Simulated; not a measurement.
## AlNi₂: stable or not

It was reached by relaxing an invented guess, and it needn't be the stable form of this composition.

Level of theory: DFT PBE, scalar-relativistic, plane waves, PAW. The final run on the 6-atom cell used 420 eV, a Γ-centred 10×10×10 mesh, 0.10 eV smearing and no spin polarisation.

Space group Cmcm (No. 63). a = 7.736 Å, b = 4.363 Å, c = 4.157 Å, α = 90.00°, β = 90.00°, γ = 90.00°
```csv
atom,site,symmetry,x,y,z
Al,4c,m2m,0.0000,0.8037,0.2500
Ni,8g,..m,0.8319,0.3221,0.2500
```

Formation energies are uncorrected and refer to the elements' standard structures at the same level.

Problem. These tests were run: energy against the elements; phonons on a 2×2×2 q mesh; elastic tensor. What do they show?

Solution.

```json
{"test": "energy against the elements", "result": "−0.45 eV/atom"}
{"test": "phonons on a 2×2×2 q mesh", "result": "no imaginary mode on the mesh"}
{"test": "elastic tensor", "result": "least eigenvalue 47 GPa"}
```

It fails none of these tests. Other phases of the system weren't compared here, so this isn't yet thermodynamic stability.

Trial moments died out on the coarse mesh, so the last step has no spin; another magnetic start might hold. The run for the phonons used a 10×10×10 k mesh and Fermi–Dirac smearing of 0.15 eV. The run for the elastic tensor used a 10×10×10 k mesh and Fermi–Dirac smearing of 0.15 eV.

Wall times, where recorded: PBE single point (6 atoms), 15 s; PBE cell relaxation (2 runs, 6 atoms), 64 to 74 s each; PBE elastic-constant run (6 atoms), 15 min; PBE phonon run, 25 min. They ran on 4 threads of Arm Neoverse V1. Each time covers all that its run computed. The hosts were shared with other jobs. The program was a development build.
